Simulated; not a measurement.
ThBr₄, settings compared

input.yaml:

```yaml
crystal:
  lattice:
    - [-4.402149, 4.402149, 3.872501]
    - [4.402149, -4.402149, 3.872501]
    - [4.402149, 4.402149, -3.872501]
  atoms:
    - { symbol: Br, position: [0.3625, 0.7992, 0.5633] }
    - { symbol: Br, position: [0.7992, 0.7359, 0.4367] }
    - { symbol: Br, position: [0.7359, 0.7992, 0.9367] }
    - { symbol: Br, position: [0.7992, 0.3625, 0.0633] }
    - { symbol: Br, position: [0.6375, 0.2008, 0.4367] }
    - { symbol: Br, position: [0.2008, 0.6375, 0.9367] }
    - { symbol: Br, position: [0.2641, 0.2008, 0.0633] }
    - { symbol: Br, position: [0.2008, 0.2641, 0.5633] }
    - { symbol: Th, position: [0.875, 0.125, 0.75] }
    - { symbol: Th, position: [0.125, 0.875, 0.25] }
  symmetry: { tolerance: 0.0003 }
kpoints:
  mp_grid: { grid: [3, 3, 3], shift: [0, 0, 0] }
magnetization:
  spin_polarized: false
scf:
  occupations: { method: fermi_dirac }
hamiltonian:
  pseudopotentials: { kind: paw }
  xc: pbe
basis:
  ecutwfc: 420
output:
  forces: true
  stress: true
  eigenvalues: true
  write_density: true
  write_potential: true
  elf: true
  volumetric_format: npy
```

The command:

```bash
dft run input.yaml --threads 1 --pin off --max-ram 2560MiB --backend cpu --events-out ev --progress --plain --runs-dir out
```

Origin of the cell: a known structure type with other elements, at an estimated volume, so it need not be a known compound.

The smearing width isn't typed, so it takes its default of 0.1 eV.

Output of this run (shortened):

```
Pseudopotentials: kind: paw
Pseudopotential: Br, paw, valence charge 7, recommended cutoff 420 eV (normal), Br.paw
Pseudopotential: Th, paw, valence charge 12, recommended cutoff 420 eV (normal), Th.paw
Functional definition: PBE
  exchange = pbe_x(kappa = kappa, mu = beta*pi^2/3)
  correlation = pbe_c(beta = beta)
Crystal: 10 atoms, lattice volume = 300.179 Å³
Basis set: ecut = 420 eV, 5801 PW (Γ), exchange–correlation on 100×100×100 points (8 copies of the dense FFT grid, shifted against one another)
Bands: 50, of which v1, the nominal top of the filled ones, is band 40 counted from 1 (39 counted from 0)
Symmetry: 16 space group operations
Space group: I41/amd (ITA 141), of the structure as read, at distance tolerance 2.0e-3 Å
k-points: 6 of 27
[… 4 lines left out …]
Initial density: superposition of atomic densities (neutral atoms: chi_scale 0, normalization atom), corrected by the library's trained network
Functional: x = pbe(κ = 0.804, μ = 0.219515), c = pbe(β = 0.066725)
SCF iter   1: F=—  HF=-48749.619757 eV  Δρ=3.50e-3  dr2=1.51e-2
SCF iter   2: F=—  HF=-48749.644884 eV  Δρ=2.02e-3  dr2=3.54e-3
SCF iter   3: F=—  HF=-48749.653172 eV  Δρ=6.43e-4  dr2=6.12e-4
SCF iter   4: F=—  HF=-48749.654292 eV  Δρ=7.51e-5  dr2=1.67e-5
SCF iter   5: F=—  HF=-48749.654195 eV  Δρ=2.02e-5  dr2=1.21e-6
SCF iter   6: F=-48749.654198 eV  HF=-48749.654198 eV  Δρ=3.50e-6  dr2=3.94e-8
SCF 1 converged in 6 iterations: F = -48749.654198 eV  dr2 = 3.94e-8
SCF converged after 6 iterations
Free energy (F): -48749.654198 eV
Harris-Foulkes:  -48749.654198 eV  (|F-HF|=4.36e-8)
Internal energy: -48749.654197 eV  (E = F + TS)
E sigma→0 (E₀):  -48749.654197 eV
Entropy (-TS):   -0.000001 eV (-0.000 meV/atom)
Fermi energy:    6.701980 eV
--- Per-component energies (eV) ---
  E_band       = -246.973063
  E_kinetic    = 1530.432211
  E_local      = -2921.231386  (includes V_loc(G=0)·N_el)
  E_nonlocal   = 884.072373
  E_hartree    = 818.167384
  E_xc         = -2898.124862
  E_vxc        = -1189.071324  (∫ρ·V_xc dr)
  E_paw        = -42071.812941  (= ΣΔE_a)
  E_vpaw       = -187.512391  (= ΣTr[D̂ρ^β])
  E_aug_tail   = -0.000002  (compensation charges beyond the density's cutoff)
  E_ewald      = -4091.156973
  E_smearing   = -0.000001  (= −TS)
  Σ components = -48749.654198   (vs F -48749.654198, Δ=0.00e0)
--- Forces (eV/Å), atoms counted from 1 ---
  atom   1  Br    -0.000000     0.278976    -0.427899
  atom   2  Br    -0.278976     0.000000    -0.427899
  atom   3  Br    -0.000000    -0.278976    -0.427899
[… 2 lines left out …]
  atom   6  Br    -0.278976     0.000000     0.427899
  atom   7  Br    -0.000000     0.278976     0.427899
  atom   8  Br     0.278976    -0.000000     0.427899
  atom   9  Th     0.000000     0.000000     0.000000
  atom  10  Th     0.000000     0.000000     0.000000
  max |Σ_I F_I| component: 1.11e-16 eV/Å
--- Stress (GPa, compression-positive) ---
        5.307069       0.000000       0.000000
        0.000000       5.307069      -0.000000
        0.000000      -0.000000       5.769988
  P = ⅓ Tr σ = 5.4614 GPa (54.614 kbar)
```

The same input was run again with these changes:

1. `scf.occupations.method` fermi_dirac → tetrahedron; `scf.mixing.algorithm` default → anderson; `scf.mixing.beta` default → 0.2; `kpoints.mp_grid.shift` [0, 0, 0] → [0.5, 0.5, 0.5]
2. `scf.initial_density.chi_scale` default → 0.0
3. `hamiltonian.hubbard` default → { sites: [{ species: Th, l: f, u_eff: 5.0 }], double_counting: amf }; `scf.mixing.algorithm` default → anderson; `scf.mixing.beta` default → 0.9; `scf.mixing.ndim` default → 2; `basis.ecutwfc` 420 → "22.0 Ry"
4. `hamiltonian.hubbard` default → { sites: [{ species: Th, l: f, u_eff: 2.0 }], double_counting: fll }

```
 run        end  SCF iterations  P (GPa)  max force component (eV/Å)  moment (μB)  ΔE(σ→0) (meV/atom)
base  converged               6     5.46                       0.428            –                   0
   1  converged               9     5.46                       0.429            –               -0.13
   2  converged               8     5.46                       0.428            –                0.00
   3  converged              13     5.45                       0.421            –                   –
   4  converged               9     6.15                       0.497            –                   –
```

Energies are compared only where functional, datasets, charge and starting cell are the same.

Not properties of the system: run 3 (too coarse or loose: `basis.ecutwfc` = "22.0 Ry").

Caveats of the base run: no spin-orbit coupling, though heavy elements are present.

Run 1: forces and stress under tetrahedra may miss the slope of the energy.
Run 3: the cutoff lies below the datasets' advice.

The base run ran for 4.2 s on 1 thread of Intel(R) Xeon(R) Gold 6455B (Sapphire Rapids) (shared host), peak memory 0.53 GiB, from the program's own first density.
